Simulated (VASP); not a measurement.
# CH₃F: molecular dynamics at constant energy

CH₃F, molecule in box, 5 atoms in the cell. PBE, molecular dynamics; PAW potentials C, F, H (PBE set).

Ensemble: NVE; Starting temperature (K): 1000; Hydrogen mass (amu): natural.

## Input

INCAR:
```
SYSTEM = H3CF
GGA = PE
PREC = Normal
ENCUT = 400
EDIFF = 1E-6
NELMIN = 4
NELM = 60
ALGO = Normal
LREAL = Auto
LASPH = .TRUE.
ISMEAR = 0
SIGMA = 0.05
ISYM = 0
LWAVE = .FALSE.
LCHARG = .FALSE.
IBRION = 0
NSW = 160
POTIM = 0.25
TEBEG = 1000
MDALGO = 1
ANDERSEN_PROB = 0.0
ISIF = 0
RANDOM_SEED = 777786 0 0
NCORE = 4
```

KPOINTS:
```
k-points
0
Gamma
  1 1 1
```

POSCAR:
```
H3CF
1.0
   12.0000000000      0.0000000000      0.0000000000
    0.0000000000     11.0000000000      0.0000000000
    0.0000000000      0.0000000000     11.0000000000
C F H
1 1 3
Direct
    0.4895500000      0.5010136400      0.4938590900
    0.5849500000      0.4334318200      0.4778227300
    0.4172166700      0.4410318200      0.4878772700
    0.4850416700      0.5703863600      0.4229681800
    0.4921250000      0.5442500000      0.5832136400
```

Commands:
```
cat potpaw_PBE.64/C/POTCAR potpaw_PBE.64/F/POTCAR potpaw_PBE.64/H/POTCAR > POTCAR
mpirun -np 4 vasp_gam > vasp.out
```

## Result

- Spread of the conserved energy (meV/atom): 0.18
- Rise of the mean potential energy above the start (meV/atom): 42.7
- Mean temperature (K): 581
- Electronic steps per ionic step after the first: 4.7

Course of the run:

| Time (fs) | Temperature (K) | Potential energy less the first (meV/atom) | Conserved energy less the first (meV/atom) |
|---|---|---|---|
| 0 | 994 | 0.0 | 0.00 |
| 3 | 535 | 47.5 | 0.12 |
| 6 | 323 | 69.4 | 0.11 |
| 9 | 474 | 53.8 | 0.12 |
| 12 | 886 | 11.1 | 0.06 |
| 16 | 864 | 13.4 | 0.03 |
| 18 | 362 | 65.4 | 0.14 |
| 22 | 400 | 61.4 | 0.05 |
| 25 | 372 | 64.5 | 0.16 |
| 28 | 825 | 17.4 | 0.04 |
| 31 | 721 | 28.3 | 0.11 |
| 34 | 694 | 31.0 | 0.02 |
| 37 | 347 | 66.9 | 0.10 |
| 40 | 497 | 51.5 | 0.11 |

The mean temperature lies below the starting 1000 K, since the atoms start on their sites and part of their kinetic energy turns into potential energy.

REPORT:
```
MDALGO =   1
         ANDERSEN_PROB =  0.00000000
               SCALING =       0
                 CNEXP =     9.000   14.000
           RANDOM_SEED =            777786                0                0

   original number of atomic DOF:         12
   number of independent constraints:      0
   number of active DOF:                  12

========================================
         MD step No.       1
========================================

  Atomic velocities initialized by STEP_tb

  >Energies
                    E_tot             E_pot             E_kin               EPS                ES
   e_b>   -0.23446022E+02   -0.23959717E+02    0.51369542E+00    0.00000000E+00    0.00000000E+00

  >Temperature
               T_sim     T_inst
   tmprt>   1000.000    993.525

  >Thermostat, num. of collisions:                0

           RANDOM_SEED =            777786               60                0

[... steps left out ...]

========================================
         MD step No.     160
========================================

  >Energies
                    E_tot             E_pot             E_kin               EPS                ES
   e_b>   -0.23445487E+02   -0.23702255E+02    0.25676754E+00    0.00000000E+00    0.00000000E+00

  >Temperature
               T_sim     T_inst
   tmprt>   1000.000    496.608

  >Thermostat, num. of collisions:                0

           RANDOM_SEED =            777786             4830                0
```

OSZICAR:
```
N       E                     dE             d eps       ncg     rms          rms(c)
DAV:   1     0.865185409548E+02    0.86519E+02   -0.36010E+03    38   0.554E+02
DAV:   2    -0.911614531772E+01   -0.95635E+02   -0.95521E+02    33   0.163E+02
DAV:   3    -0.256457077980E+02   -0.16530E+02   -0.16521E+02    28   0.791E+01
DAV:   4    -0.261267582442E+02   -0.48105E+00   -0.48067E+00    44   0.154E+01
DAV:   5    -0.261270645367E+02   -0.30629E-03   -0.30621E-03    36   0.345E-01    0.854E+00
DAV:   6    -0.244450045114E+02    0.16821E+01   -0.26217E+00    33   0.112E+01    0.454E+00
DAV:   7    -0.240111393047E+02    0.43387E+00   -0.10106E+00    36   0.670E+00    0.170E+00
DAV:   8    -0.239505131782E+02    0.60626E-01   -0.10496E-01    28   0.317E+00    0.235E-01
DAV:   9    -0.239471415359E+02    0.33716E-02   -0.78280E-03    36   0.737E-01    0.161E-01
DAV:  10    -0.239470815730E+02    0.59963E-04   -0.45243E-03    28   0.661E-01    0.829E-02
DAV:  11    -0.239499874182E+02   -0.29058E-02   -0.14470E-03    28   0.430E-01    0.635E-02
DAV:  12    -0.239520139218E+02   -0.20265E-02   -0.13188E-03    25   0.260E-01    0.343E-02
[... left out ...]
    155 T=   510. E= -.23445764E+02 F= -.23709546E+02 E0= -.23709546E+02  EK= 0.26378E+00 SP= 0.00E+00 SK= 0.00E+00
    159 T=   500. E= -.23445537E+02 F= -.23704086E+02 E0= -.23704086E+02  EK= 0.25855E+00 SP= 0.00E+00 SK= 0.00E+00
[... last step whole ...]
       N       E                     dE             d eps       ncg     rms          rms(c)
DAV:   1    -0.237022527695E+02    0.18327E-02   -0.57743E-04    22   0.387E-01    0.175E-03
DAV:   2    -0.237022541357E+02   -0.13662E-05   -0.10253E-05    28   0.298E-02    0.154E-03
DAV:   3    -0.237022543066E+02   -0.17093E-06   -0.16186E-07    28   0.327E-03    0.114E-03
DAV:   4    -0.237022548745E+02   -0.56793E-06   -0.25365E-08    28   0.155E-03
    160 T=   497. E= -.23445487E+02 F= -.23702255E+02 E0= -.23702255E+02  EK= 0.25677E+00 SP= 0.00E+00 SK= 0.00E+00
```

Limits: 40 fs of 5 atoms are too short for converged averages; so short a run can't show a slow drift of the energy.

VASP 6.6.1 took 167 s on 4 cores (Intel Xeon 6975P-C (Granite Rapids)), a shared host.
